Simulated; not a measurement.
Level of theory: DFT PBE, scalar-relativistic, plane waves, PAW. All cells share a 420 eV cutoff and Γ-centred k meshes spaced at most about 0.3 Å⁻¹ (about 0.25 or finer for metals, 2π included). No spin polarisation.

Temperature and zero-point effects are left out.

Compare these two cells of Sr2Pb3WC2, each relaxed at this level.

1.

```
CELL_PARAMETERS angstrom
5.35979 0.00000 0.00000
0.00000 5.28553 0.00000
-1.74388 0.00000 7.66243
ATOMIC_POSITIONS crystal
Sr 0.22729 0.00000 0.72900
Sr 0.73433 0.00000 0.21901
Pb 0.81356 0.50000 0.59654
Pb 0.57911 0.50000 0.93573
Pb 0.24160 0.50000 0.38868
W 0.09419 0.50000 0.01012
C 0.15493 0.12347 0.06042
C 0.15493 0.87653 0.06042
```

2.

```
CELL_PARAMETERS angstrom
6.49947 0.00000 0.00000
-3.24974 5.62871 0.00000
0.00000 0.00000 5.55916
ATOMIC_POSITIONS crystal
Sr 0.33333 0.66667 0.50000
Sr 0.66667 0.33333 0.50000
Pb 0.50000 0.00000 0.00000
Pb 0.00000 0.50000 0.00000
Pb 0.50000 0.50000 0.00000
W 0.00000 0.00000 0.00000
C 0.00000 0.00000 0.61835
C 0.00000 0.00000 0.38165
```

**Question.** Which form is favoured at zero pressure, and by what margin per atom?

**Answer.** Cell 1 is lower, by 0.40 eV/atom. Cell 1 has space group Pm (No. 6), 27.1 Å³/atom and no gap on its mesh; cell 2 has space group P6/mmm (No. 191), 25.4 Å³/atom and no gap. Counting Pb, Sr or W atoms around C (for each partner element, those within 1.25 times its shortest distance or 1.15 times the sum of covalent radii, where it is the nearest in units of that sum or under 1.3; a plus sign parts groups by distance over the sum of covalent radii), cell 1 has C 1+3 and cell 2 has C 1. Cell 1 and cell 2 both hold C–C pairs. The lower one is the more open, so pressure narrows the difference. Even the lower one lies +0.12 eV/atom against the reference forms of the elements (uncorrected), so neither is stable at this level. In cell 1, Sr on its first site is surrounded by 2 C at 2.79 Å, 4 Pb at 3.44–3.46 Å, 2 W at 3.62 Å, 2 Pb at 3.77 Å and 2 Sr at 4.19–4.28 Å; Pb on its first site has 3 Pb at 3.10–3.19 Å, 1 W at 3.26 Å and 2 Sr at 3.46 Å; around W lie 2 C at 2.04 Å, 3 Pb at 2.69–2.90 Å, 1 Pb at 3.26 Å, 2 C at 3.33 Å, 2 Sr at 3.62 Å and 2 Sr at 3.85 Å; C is surrounded by 1 C at 1.31 Å, 1 W at 2.04 Å, 2 Sr at 2.79–2.88 Å, 1 Sr at 3.15 Å, 2 Pb at 3.21–3.33 Å and 1 W at 3.33 Å; 3 more sites not described. In cell 2, around Sr lie 6 Pb at 3.35 Å, 3 Sr at 3.75 Å and 6 C at 3.81 Å; Pb has 4 Pb at 3.25 Å, 2 W at 3.25 Å, 4 Sr at 3.35 Å and 4 C at 3.88 Å; around W lie 2 C at 2.12 Å and 6 Pb at 3.25 Å; around C lie 1 C at 1.32 Å, 1 W at 2.12 Å, 1 W at 3.44 Å, 6 Sr at 3.81 Å and 6 Pb at 3.88 Å. Origin: cell 1, invented, then shaken at random and relaxed again; cell 2, invented.

These runs have no spin–orbit coupling, which can matter for Pb and W. Cells relaxed within their symmetry can be saddle points.
